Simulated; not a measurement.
Runs of the program on TiAs. The structure is cubic, space group F-43m (No. 216). Conventional cell: a = 5.763 Å, b = 5.763 Å, c = 5.763 Å, α = 90.00°, β = 90.00°, γ = 90.00°. Ti (site symmetry -43m) is surrounded by 4 As at 2.50 Å. As (site symmetry -43m) is surrounded by 4 Ti at 2.50 Å. The cell was built by a generator and needn't be a form met in nature.

| task | level | cell | cutoff (eV) | gap on the mesh (eV) | pressure (GPa) |
| --- | --- | --- | --- | --- | --- |
| relaxation of cell and atoms | HSEsol | relaxed | 420 | none | 0.0 |
| single point | HF | as given | 420 | none | (a) |
| single point | r2SCANh | as given | 500 | none | -1.5 |
| single point | r2SCAN0 | as given | 500 | none | -2.5 |
| single point | r2SCAN50 | as given | 500 | none | -3.9 |

Alike in all rows: potentials or basis built-in PAW; no spin polarisation; k mesh 4 × 4 × 4; smearing fermi-dirac 0.05 eV; the mesh is coarse, so values aren't converged.

Q: Fill in the values left out.

A: (a) 2.8.

Caveats: all runs use coarse meshes; the PAW data sets come from PBE, with cores solved anew for the run's functional, which leaves a small shift of forces and pressure; the thresholds are loose for stress (some runs); the plane-wave basis is chosen anew once the cell has moved, so the energies of steps on either side of that aren't comparable (some runs).

A k mesh can miss the band edges, and the runs leave out spin-orbit coupling on As.

A gap of «none» marks a metal or a gap under the smearing width.

Wall-clock times with 2 atoms in the input: r2SCANh single point, 14 s; HF single point, 18 s; r2SCAN0 single point, 19 s; r2SCAN50 single point, 21 s; HSEsol cell relaxation, 37 s. They ran on 2 threads of Arm Neoverse V1. Launch command: `dft run input.yaml --threads 2 --pin off --max-ram 5632MiB --backend cpu --events-out ev --progress --plain --runs-dir out`. The times give a sense of scale, and aren't a controlled comparison. The hosts were shared, and the program was a development build.
